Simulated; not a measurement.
The calculation used DFT PBE, scalar-relativistic, plane waves, PAW. Settings: cutoff 420 eV, Γ-centred meshes spaced at most about 0.3 Å⁻¹, and about 0.25 Å⁻¹ or finer for metals (2π included), Gaussian smearing. No spin polarisation.

Temperature and zero-point effects are left out.

Two forms of Ga2AsSe4 were relaxed alike.

A.

```
CELL_PARAMETERS angstrom
1.90478 1.09972 13.24221
-1.90478 1.09972 13.24221
0.00000 -2.19945 13.24221
ATOMIC_POSITIONS crystal
Ga 0.42235 0.42235 0.42235
Ga 0.57765 0.57765 0.57765
As 0.00000 0.00000 0.00000
Se 0.11960 0.11960 0.11960
Se 0.88040 0.88040 0.88040
Se 0.70721 0.70721 0.70721
Se 0.29279 0.29279 0.29279
```

B.

```
CELL_PARAMETERS angstrom
5.51321 0.00000 0.00000
0.00000 5.51321 0.00000
0.00000 0.00000 6.48094
ATOMIC_POSITIONS crystal
Ga 0.00000 0.50000 0.50000
Ga 0.50000 0.00000 0.50000
As 0.00000 0.00000 0.00000
Se 0.73440 0.73440 0.26439
Se 0.26560 0.73440 0.73561
Se 0.26560 0.26560 0.26439
Se 0.73440 0.26560 0.73561
```

Question: Which form is favoured at zero pressure, and by what margin per atom?

Answer: A is lower, by 36 meV/atom. A has space group R-3m (No. 166), 23.8 Å³/atom and no gap on its mesh; B has space group P-42m (No. 111), 28.1 Å³/atom and no gap. Counting Se atoms around As and Ga (those within 1.25 times the shortest such distance or 1.15 times the sum of covalent radii, 1.27 where that leaves under three; a plus sign parts nearer from farther groups), A has Ga 3+3, As 6 and B has Ga 4, As 4. In A, Ga is surrounded by 3 Se at 2.51 Å and 3 Se at 2.92 Å; around As lie 6 Se at 2.73 Å; Se on its first site has 3 Ga at 2.51 Å; 1 more site not described. In B, Ga has 4 Se at 2.48 Å; As has 4 Se at 2.69 Å; around Se lie 2 Ga at 2.48 Å and 1 As at 2.69 Å. Both come from invented guesses. The lowest form computed isn't among them: it has space group P-3m1 (No. 164), 27.7 Å³/atom and lies 88 meV/atom below the best shown.

No dispersion correction is applied, so the spacing and binding between layers, chains or molecules are poorly described (R-3m), and this can change margins and order among such cells. In R-3m, P-42m an odd number of electrons in the primitive cell allows no gap without spin; a larger cell or a magnetic state could open one. Cells relaxed within their symmetry can be saddle points. Some candidate types were left out of the draw beforehand, so a known form may be missing.
